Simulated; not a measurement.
**GaSb (wurtzite) under strain**

Wurtzite GaSb, relaxed with r2SCAN in a plane-wave code. The symmetry is P6_3mc (No. 186, hexagonal); a = 4.324 Å, c = 7.120 Å in the conventional setting, 28.82 Å³ an atom. Ga is surrounded by 4 Sb at 2.65–2.66 Å; Sb is surrounded by 4 Ga at 2.65–2.66 Å.

The axes x, y and z are those of this cell:
```xyz
4
Lattice="4.3236 0.0000 0.0000 -2.1618 3.7444 0.0000 0.0000 0.0000 7.1200" Properties=species:S:1:pos:R:3 pbc="T T T"
Ga    0.0000    2.4963    0.0032
Ga    2.1618    1.2481    3.5632
Sb    0.0000    2.4963    2.6668
Sb    2.1618    1.2481    6.2268
```

Unstrained: r2SCAN gives a direct gap of 0.407 eV at Γ. The HSE06 gap is direct at Γ: 0.702 eV. Meshes: r2SCAN 12×12×4, HSE06 6×6×4. Strains are changes of length per length. After each strain the atoms were relaxed again with r2SCAN in this cell and within any symmetry left, so distortions that break it or need a larger cell weren't tested; points keep the names that they have in the unstrained zone. No spin polarisation and no zero-point or thermal motion; the cell was built from a prototype and may be hypothetical.

Changes of the least gap in eV (an overlap counts as a negative gap):

| strain | volume change (%) | space group | r2SCAN | HSE06 | energy rise, r2SCAN (meV/atom) |
| --- | --- | --- | --- | --- | --- |
| uniaxial -4.0 % along z | -4.0 | P6_3mc | -0.401 | -0.399 | 19.7 |
| uniaxial -3.0 % along z | -3.0 | P6_3mc | -0.232 | -0.229 | 11.1 |
| uniaxial -2.0 % along z | -2.0 | P6_3mc | -0.142 | -0.143 | 5.0 |
| uniaxial -1.0 % along z | -1.0 | P6_3mc | -0.069 | -0.069 | 1.3 |
| uniaxial +1.0 % along z | +1.0 | P6_3mc | -0.107 | -0.070 | 0.9 |
| uniaxial +2.0 % along z | +2.0 | P6_3mc | -0.216 | -0.190 | 3.8 |
| uniaxial +3.0 % along z | +3.0 | P6_3mc | -0.317 | -0.305 | 8.6 |
| uniaxial +4.0 % along z | +4.0 | P6_3mc | -0.407 | -0.422 | 15.3 |

Uniaxial -4.0 % along z, other directions held. HSE06: the gap goes from 0.702 to 0.303 eV (-0.399 eV). Stress change with r2SCAN, compression positive: xx +1.05, yy +1.05, zz +5.34 GPa.

Uniaxial -3.0 % along z, other directions held. HSE06: the gap goes from 0.702 to 0.473 eV (-0.229 eV); with r2SCAN the top three valence levels at Γ, grouped 2+1 from the top over 198 meV, become 1+2 over 12 meV. Stress change with r2SCAN, compression positive: xx +0.71, yy +0.71, zz +3.98 GPa.

Uniaxial -2.0 % along z, other directions held. HSE06: the gap goes from 0.702 to 0.559 eV (-0.143 eV); with r2SCAN the top three valence levels at Γ, grouped 2+1 from the top over 198 meV, become 2+1 over 58 meV. Stress change with r2SCAN, compression positive: xx +0.45, yy +0.45, zz +2.59 GPa.

Uniaxial -1.0 % along z, other directions held. HSE06: the gap goes from 0.702 to 0.633 eV (-0.069 eV); with r2SCAN the top three valence levels at Γ, grouped 2+1 from the top over 198 meV, become 2+1 over 129 meV. Stress change with r2SCAN, compression positive: xx +0.21, yy +0.21, zz +1.26 GPa.

Uniaxial +1.0 % along z, other directions held. HSE06: the gap goes from 0.702 to 0.632 eV (-0.070 eV); with r2SCAN the top three valence levels at Γ, grouped 2+1 from the top over 198 meV, become 2+1 over 271 meV. Stress change with r2SCAN, compression positive: xx -0.20, yy -0.20, zz -1.18 GPa.

Uniaxial +2.0 % along z, other directions held. HSE06: the gap goes from 0.702 to 0.512 eV (-0.190 eV); with r2SCAN the top three valence levels at Γ, grouped 2+1 from the top over 198 meV, become 2+1 over 344 meV. Stress change with r2SCAN, compression positive: xx -0.37, yy -0.37, zz -2.29 GPa.

Uniaxial +3.0 % along z, other directions held. HSE06: the gap goes from 0.702 to 0.397 eV (-0.305 eV). Stress change with r2SCAN, compression positive: xx -0.52, yy -0.52, zz -3.33 GPa.

Uniaxial +4.0 % along z, other directions held. r2SCAN: gap 0.41 before, 0 after (eV); it has closed. HSE06: the gap goes from 0.702 to 0.280 eV (-0.422 eV). Stress change with r2SCAN, compression positive: xx -0.66, yy -0.66, zz -4.26 GPa.

No spin-orbit coupling is included; it can move band edges with weight on the heavy atoms by tenths of an eV.

The meshes of the hybrids are coarse, so their gaps aren't converged to the digits shown.

The splittings at Γ are without spin-orbit coupling, which is tenths of an eV in such compounds, regroups them and changes the shifts of the gap.

Wall times with 4 atoms in the input: r2SCAN single point (9 runs), 15 to 17 s each on 2 threads; HSE06 single point (9 runs), 52 to 63 s each on one NVIDIA H100 GPU, with 2 threads. They ran on 2 threads of AMD EPYC 7R13 (Zen 3), plus one NVIDIA H100 GPU for 9 of the runs. The times give a sense of scale, and aren't a controlled comparison. The hosts were shared with other jobs. The program was a development build.
